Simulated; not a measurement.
An input:

```yaml
crystal:
  lattice:
    - [0.0, 2.5710754536, 2.5710754536]
    - [2.5710754536, 0.0, 2.5710754536]
    - [2.5710754536, 2.5710754536, 0.0]
  atoms:
    - { symbol: Mn, position: [0.125, 0.125, 0.125], spin: 1.509 }
    - { symbol: Mn, position: [0.875, 0.875, 0.875], spin: -1.509 }
hamiltonian:
  xc: pbe
  pseudopotentials:
    kind: paw
    paw:
      Mn: "pseudopotentials/Mn.paw"
basis:
  ecutwfc: 420
  fft_grid_basis: typed
kpoints:
  mp_grid: { grid: [12, 12, 12], shift: [0, 0, 0] }
magnetization:
  spin_polarized: true
scf:
  occupations: { method: fermi_dirac, width: 0.05 }
  lower_state_search: "off"
output:
  stress: true
```

Terminal output

```
Engine: dft, x86_64-unknown-linux-gnu
Pseudopotentials: kind: paw
Pseudopotential: Mn, paw, valence charge 15, recommended cutoff 420 eV (normal) 
Functional definition: PBE
  parameter kappa = 0.804
  parameter beta = 0.06672455060314922
  exchange = pbe_x(kappa = kappa, mu = beta*pi^2/3)
  correlation = pbe_c(beta = beta)
Crystal: 2 atoms, lattice volume = 33.992 Å³
Basis set: ecut = 420 eV, 645 PW (Γ)
Bands: 21, of which v1, the nominal top of the filled ones, is band 15 counted from 1 (14 counted from 0)
Symmetry: 24 space group operations
Space group: F-43m (ITA 216), of the structure as read, at distance tolerance 3.2e-5 Å
Magnetic group: BNS 227.130 (UNI 1632), of the structure as read, at distance tolerance 3.2e-5 Å
k-points: 72 of 1728 (time reversal used)
Non-local potential: Mn, projectors of the file, l = 0: 3, l = 1: 2, l = 2: 3, l = 3: 1
PAW form: soft (Blöchl's): semilocal exchange-correlation on the pseudo side does not see the compensation charge
PAW one-centre angular grid: Mn, 590 points (default); XC on 64 Gauss nodes
Initial density: superposition of atomic densities (chi_scale 0.1, normalization cell)
Starting moments: Σ|m| = 3.018 μB on 2 of 2 sites
Starting magnetic order: antiferromagnet; an inversion exchanges its spin sublattices: spin-degenerate at every k-point
Initial wavefunctions: pseudopotential atomic-orbital guess
Functional: x = pbe(κ = 0.804, μ = 0.2195149727645171), c = pbe(β = 0.06672455060314922)
iter 1 solved again at ethr=2.22e-3 eV; its pass at ethr=3.10e-3 eV (dr2=6.67e-1 eV) is discarded
SCF iter   1: F=—  HF=-7795.032792 eV  |F-HF|=—  |Δ(HF+E_count)|=         —  Δρ=2.73e-2 (↑2.73e-2 ↓2.73e-2)  dr2=6.72e-1  dr2_m=5.38e-2  M=-0.000 μB ∫|m|=3.094 μB  β_m=1.00  ethr=2.22e-3  ⟨swp⟩=1.0  Hψ=15716  notcnv=0
spin=Collinear: Kerker preconditioning applied to the charge; magnetization (m = ρ↑ − ρ↓) channel mixes plain (no charge-response kernel on spin).
SCF iter   2: F=—  HF=-7795.034848 eV  |F-HF|=—  |Δ(HF+E_count)|=   2.06e-3  Δρ=2.21e-2 (↑2.21e-2 ↓2.21e-2)  dr2=4.31e-1  dr2_m=4.31e-2  M=0.000 μB ∫|m|=3.396 μB  β_m=1.00  ethr=2.22e-3  ⟨swp⟩=2.0  Hψ=3770  notcnv=0
SCF iter   3: F=—  HF=-7794.925134 eV  |F-HF|=—  |Δ(HF+E_count)|=   1.10e-1  Δρ=9.59e-3 (↑9.59e-3 ↓9.58e-3)  dr2=1.13e-2  dr2_m=2.38e-2  M=-0.000 μB ∫|m|=3.611 μB  β_m=1.00  ethr=1.44e-3  ⟨swp⟩=2.1  Hψ=4888  notcnv=0
SCF iter   4: F=—  HF=-7794.946756 eV  |F-HF|=—  |Δ(HF+E_count)|=   2.16e-2  Δρ=7.21e-3 (↑7.19e-3 ↓7.21e-3)  dr2=6.08e-3  dr2_m=1.32e-2  M=0.000 μB ∫|m|=3.763 μB  β_m=1.00  ethr=3.76e-5  ⟨swp⟩=2.9  Hψ=5832  notcnv=0  defer=4
SCF iter   5: F=—  HF=-7794.974375 eV  |F-HF|=—  |Δ(HF+E_count)|=   2.76e-2  Δρ=5.56e-3 (↑5.56e-3 ↓5.31e-3)  dr2=1.19e-3  dr2_m=8.76e-3  M=-0.000 μB ∫|m|=3.884 μB  β_m=1.00  ethr=2.03e-5  ⟨swp⟩=2.0  Hψ=5036  notcnv=0  defer=16
SCF iter   6: F=—  HF=-7794.996382 eV  |F-HF|=—  |Δ(HF+E_count)|=   2.20e-2  Δρ=4.92e-3 (↑4.15e-3 ↓4.92e-3)  dr2=3.99e-4  dr2_m=6.27e-3  M=0.001 μB ∫|m|=3.985 μB  β_m=1.00  ethr=3.98e-6  ⟨swp⟩=2.0  Hψ=6082  notcnv=0  defer=24
SCF iter   7: F=—  HF=-7795.012819 eV  |F-HF|=—  |Δ(HF+E_count)|=   1.64e-2  Δρ=4.16e-3 (↑4.16e-3 ↓3.81e-3)  dr2=1.39e-4  dr2_m=4.86e-3  M=-0.000 μB ∫|m|=4.072 μB  β_m=0.30  ethr=1.33e-6  ⟨swp⟩=2.0  Hψ=4452  notcnv=0  defer=24
Mixer restart at iter 7: flushing history
spin-set hold released at iteration 7 (site moments contracting): the magnetisation degrees of freedom join the quasi-Newton model from the next iteration; the mixer history was flushed
SCF iter   8: F=—  HF=-7795.031416 eV  |F-HF|=—  |Δ(HF+E_count)|=   1.86e-2  Δρ=5.91e-3 (↑5.24e-3 ↓5.91e-3)  dr2=2.16e-4  dr2_m=9.63e-3  M=0.001 μB ∫|m|=4.132 μB  β_m=0.48  ethr=4.64e-7  ⟨swp⟩=2.0  Hψ=5850  notcnv=0  defer=24
SCF iter   9: F=—  HF=-7795.061648 eV  |F-HF|=—  |Δ(HF+E_count)|=   3.02e-2  Δρ=1.37e-2 (↑1.37e-2 ↓4.49e-4)  dr2=6.59e-2  dr2_m=1.47e-2  M=-0.012 μB ∫|m|=4.328 μB  β_m=0.66  ethr=4.64e-7  ⟨swp⟩=2.5  Hψ=6379  notcnv=0  defer=24
SCF iter  10: F=—  HF=-7795.085059 eV  |F-HF|=—  |Δ(HF+E_count)|=   2.34e-2  Δρ=2.00e-2 (↑1.09e-2 ↓2.00e-2)  dr2=3.33e-1  dr2_m=6.61e-3  M=0.026 μB ∫|m|=4.545 μB  β_m=0.30  ethr=4.64e-7  ⟨swp⟩=3.7  Hψ=8007  notcnv=0  defer=24  recentre
SCF iter  11: F=—  HF=-7795.064951 eV  |F-HF|=—  |Δ(HF+E_count)|=   2.01e-2  Δρ=3.24e-3 (↑2.46e-3 ↓3.24e-3)  dr2=3.47e-4  dr2_m=2.51e-3  M=0.001 μB ∫|m|=4.483 μB  β_m=0.49  ethr=4.64e-7  ⟨swp⟩=3.1  Hψ=7308  notcnv=0  defer=24
SCF iter  12: F=—  HF=-7795.070847 eV  |F-HF|=—  |Δ(HF+E_count)|=   5.90e-3  Δρ=5.60e-4 (↑5.60e-4 ↓5.44e-4)  dr2=5.13e-5  dr2_m=8.77e-5  M=-0.000 μB ∫|m|=4.724 μB  β_m=0.56  ethr=4.64e-7  ⟨swp⟩=2.8  Hψ=6452  notcnv=0  defer=26
SCF iter  13: F=—  HF=-7795.070877 eV  |F-HF|=—  |Δ(HF+E_count)|=   3.04e-5  Δρ=2.52e-4 (↑2.01e-4 ↓2.52e-4)  dr2=4.88e-5  dr2_m=8.22e-6  M=0.000 μB ∫|m|=4.700 μB  β_m=0.72  ethr=1.71e-7  ⟨swp⟩=2.0  Hψ=4294  notcnv=0  defer=25
SCF iter  14: F=—  HF=-7795.070876 eV  |F-HF|=—  |Δ(HF+E_count)|=   1.51e-6  Δρ=2.56e-4 (↑2.56e-4 ↓2.39e-4)  dr2=4.37e-6  dr2_m=1.74e-5  M=-0.000 μB ∫|m|=4.700 μB  β_m=0.86  ethr=1.63e-7  ⟨swp⟩=2.0  Hψ=4007  notcnv=0  defer=25
SCF iter  15: F=—  HF=-7795.070884 eV  |F-HF|=—  |Δ(HF+E_count)|=   8.44e-6  Δρ=5.17e-5 (↑3.57e-5 ↓5.17e-5)  dr2=1.07e-6  dr2_m=2.54e-7  M=-0.000 μB ∫|m|=4.711 μB  β_m=0.93  ethr=1.46e-8  ⟨swp⟩=2.1  Hψ=4580  notcnv=0  defer=25
iter 16 did not close the SCF: its close was put off for a magnetic moment that had not settled (scf_convergence_deferred on its scf_iter line)
SCF iter  16: F=-7795.070884 eV  HF=-7795.070884 eV  |F-HF|=9.03e-9  |Δ(HF+E_count)|=   2.40e-7  Δρ=1.57e-5 (↑1.14e-5 ↓1.57e-5)  dr2=6.32e-8  dr2_m=4.67e-8  M=0.000 μB ∫|m|=4.709 μB  β_m=0.97  ethr=3.33e-10  ⟨swp⟩=3.0  Hψ=11385  notcnv=0
iter 17 met the thresholds in force, and the SCF goes on: an eigenvalue changes by 0.81 meV, over its tolerance of 0.50 meV (output.eigenvalues, Limitations)
SCF iter  17: F=-7795.070884 eV  HF=-7795.070884 eV  |F-HF|=1.88e-8  |Δ(HF+E_count)|=   3.23e-8  Δρ=4.41e-6 (↑4.41e-6 ↓4.23e-6)  dr2=2.52e-8  dr2_m=1.53e-10  M=0.000 μB ∫|m|=4.709 μB  β_m=0.98  ethr=2.11e-10  ⟨swp⟩=2.0  Hψ=9098  notcnv=0
SCF iter  18: F=-7795.070884 eV  HF=-7795.070884 eV  |F-HF|=1.11e-9  |Δ(HF+E_count)|=  5.37e-10  Δρ=1.44e-6 (↑1.44e-6 ↓6.28e-7)  dr2=1.32e-9  dr2_m=7.94e-11  M=-0.000 μB ∫|m|=4.709 μB  ethr=8.39e-11  ⟨swp⟩=2.0  Hψ=8643  notcnv=0
SCF 1 converged in 18 iterations: F = -7795.070884 eV  dr2 = 1.32e-9
SCF converged after 18 iterations
an eigenvalue changed by more than its tolerance at an iteration that met the thresholds in force, so the SCF went on 1 time: the last check found none over its tolerance
Magnetization: -0.0000 μB (15.0000 up, 15.0000 down)
Absolute magnetization: 4.7092 μB (∫|ρ↑−ρ↓|, with the PAW one-centre terms)
Spin contamination: 1.5749 ħ² per cell (⟨S²⟩ above its minimum at these occupations)
Per-site moments (μB) at R_I (Å): [(2.108125218483835, 0.9184793713689815), (-2.1081260711911716, 0.9184793713689815)]
Free energy (F): -7795.070884 eV
Harris-Foulkes:  -7795.070884 eV  (|F-HF|=1.11e-9)
Internal energy: -7795.065954 eV  (E = F + TS)
E sigma→0 (E₀):  -7795.068419 eV
Entropy (-TS):   -0.004930 eV (-2.465 meV/atom)
Fermi energy:    11.782119 eV
--- Per-component energies (eV) ---
  E_band       = -572.210819
  E_kinetic    = 611.173462
  E_local      = -4561.658251  (includes V_loc(G=0)·N_el)
  E_nonlocal   = 486.471650
  E_hartree    = 1890.899325
  E_xc         = -226.240406
  E_vxc        = -289.467540  (∫ρ·V_xc dr)
  E_paw        = -2601.646415  (= ΣΔE_a)
  E_vpaw       = -600.528278  (= ΣTr[D̂ρ^β])
  E_aug_tail   = -0.000018  (compensation charges beyond the density's cutoff)
  E_ewald      = -3394.065302
  E_smearing   = -0.004930  (= −TS)
  E_closure    = -0.000000  (closes the sum)
  Σ components = -7795.070884   (vs F -7795.070884, Δ=0.00e0)
--- Stress (GPa, compression-positive) ---
       -0.217296       0.000000       0.000000
        0.000000      -0.217296      -0.000000
        0.000000      -0.000000      -0.217296
  P = ⅓ Tr σ = -0.2173 GPa (-2.173 kbar)
```

Command:

```sh
dft run input.yaml --threads 1 --pin off --max-ram 3584MiB --backend cpu --events-out ev --progress --plain --runs-dir out
```

On 1 thread of Intel(R) Xeon(R) Platinum 8259CL CPU @ 2.50GHz (Skylake/Cascade Lake) (shared host) this took about 27 s of wall time and 25 s of CPU time.
